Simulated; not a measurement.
All numbers below come from an electronic-structure code, DFT PBE, scalar-relativistic, plane waves, PAW. All cells share a 420 eV cutoff and Γ-centred k meshes spaced about 0.3 Å⁻¹ or finer (0.25 for metals, 2π included). No spin polarisation.

Temperature and zero-point effects are left out.

Two relaxed structures of Zr3TiB4:

1. Space group I4/mmm (No. 139), tetragonal, a = 4.826 Å, c = 9.624 Å. Zr on a site of symmetry 4/mmm has 6 B at 2.41–2.50 Å, 8 Zr at 3.41 Å and 4 Ti at 3.41 Å; Zr on a site of symmetry -4m2 is surrounded by 6 B at 2.41 Å, 4 Ti at 3.41 Å and 8 Zr at 3.41 Å; around Ti lie 6 B at 2.31–2.41 Å and 12 Zr at 3.41 Å; around B on a site of symmetry 4mm lie 1 Ti at 2.31 Å and 5 Zr at 2.41–2.50 Å; B on a site of symmetry mmm is surrounded by 4 Zr at 2.41 Å and 2 Ti at 2.41 Å.

2. Space group Cmmm (No. 65), orthorhombic, a = 6.793 Å, b = 9.629 Å, c = 3.420 Å. Around Zr on a site of symmetry 2/m lie 6 B at 2.41 Å, 8 Zr at 3.40–3.42 Å and 4 Ti at 3.41 Å; Zr on a site of symmetry mmm is surrounded by 6 B at 2.48 Å, 2 Ti at 3.40 Å and 10 Zr at 3.41–3.42 Å; around Ti lie 6 B at 2.33–2.34 Å, 10 Zr at 3.40–3.41 Å and 2 Ti at 3.42 Å; B on a site of symmetry 2mm has 2 Ti at 2.34 Å and 4 Zr at 2.41–2.48 Å; B on a site of symmetry m2m has 1 Ti at 2.33 Å and 5 Zr at 2.41–2.48 Å.

Question: Which arrangement of the elements on these sites is preferred, and by what margin?

Answer: Cell 2 is lower, by 10 meV/atom. The two share one framework of sites and differ in which element sits where. Cell 1 has space group I4/mmm (No. 139), 14.0 Å³/atom and no gap on its mesh; cell 2 has space group Cmmm (No. 65), 14.0 Å³/atom and no gap. Counting B atoms around Ti and Zr (those within 1.25 times the shortest such distance or 1.15 times the sum of covalent radii, 1.27 where that leaves under three), cell 1 and cell 2 both have Zr 6, Ti 6. Both come from trial cells of a structure search.

The k mesh leaves some 4 meV/atom of noise in the energy of each metallic cell. Trial moments fell under 0.15 μB along the way in I4/mmm and Cmmm; another start might hold them. With atoms moved at random, cell 1 and cell 2 came back.

Wall times, where recorded: PBE single point (2 runs, 8 atoms), 16 to 18 s each on one thread; PBE cell relaxation (2 runs, 8 atoms), 48 to 76 s each on one thread; PBE phonon run, 3.7 min on 3 threads. They ran on Intel Xeon 6975P-C (Granite Rapids). Launch command of the longest: `dft run input.yaml --threads 3 --pin off --max-ram 7680MiB --backend cpu --events-out ev --progress --plain --runs-dir out`. This isn't a like-for-like benchmark. The hosts were shared, and the program was a development build.
